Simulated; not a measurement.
Elements on the sites of an ideal fcc lattice, at a guessed lattice constant:

```
Cu Pd Ag Os
1.0
    -3.90177    3.90177   -3.90177
     3.90177    3.90177    3.90177
     3.90177   -3.90177   -3.90177
Cu Pd Ag Os
4 4 4 4
Direct
  0.00000 0.25000 0.75000
  0.75000 0.50000 0.75000
  0.25000 0.25000 0.50000
  0.50000 0.50000 0.00000
  0.25000 0.00000 0.75000
  0.00000 0.50000 0.50000
  0.00000 0.75000 0.25000
  0.25000 0.75000 0.00000
  0.50000 0.00000 0.50000
  0.50000 0.75000 0.75000
  0.75000 0.00000 0.25000
  0.00000 0.00000 0.00000
  0.50000 0.25000 0.25000
  0.75000 0.75000 0.50000
  0.25000 0.50000 0.25000
  0.75000 0.25000 0.00000
```

Cell and atoms were relaxed without symmetry on coarser meshes and computed once more. Theory: DFT PBE, scalar-relativistic, plane waves, PAW.

Settings: cutoff 420 eV, Γ-centred mesh 5×6×6 on the computed 16-atom cell, Gaussian smearing of 0.10 eV; no spin polarisation.

The relaxation ran on 3×3×3 k points with a smearing of 0.1 eV, from sites shaken by 0.02 Å.

Q: What does the relaxation give?

A: A volume of 14.93 Å³/atom and no gap on the mesh. It lies 0.32 eV/atom above the elements' standard states (static lattices, no corrections for gases). The atoms leave their sites by 0.13 Å (root mean square) and 0.25 Å at most, and the cell stretches by up to 1.9 % at fixed volume.

```xyz
16
Lattice="-3.9307 3.8083 -3.8591 3.9936 3.9123 3.9002 3.9555 -3.8494 -3.9250" Properties=species:S:1:pos:R:3 pbc="T T T"
Cu    4.0221   -1.8789   -1.9985
Cu    1.9763    1.8808   -3.9205
Cu    1.9887    0.0874   -1.9693
Cu    3.9242    0.0062   -3.8124
Pd    2.0612   -1.9110   -3.8172
Pd    3.9693    0.0098   -0.0769
Pd    0.0884    5.7127   -1.9211
Pd    2.0182    3.8200    1.9176
Ag    0.0680    0.0322   -3.9039
Ag    4.0097    1.9480   -1.9392
Ag   -1.9286    1.8768   -3.9619
Ag    3.9550    3.8344   -3.8486
Os    0.0081    2.1088   -1.8260
Os    1.8393    3.6860   -1.9126
Os    1.8749    1.8802    0.0087
Os   -1.7865    3.9149   -1.9566
```

The final mesh leaves forces up to 0.12 eV/Å and stresses up to 0.1 GPa: the relaxation ran on a coarser mesh, so the cell's shape, its bonds and its energy belong partly to that mesh.

Spin-orbit coupling is left out, which matters for the bands of heavy elements.

Cost: 2 runs of about 5.3 core-minutes in all (earlier runs that led there not counted), on AMD EPYC 9R45 (Zen 5) (shared hosts).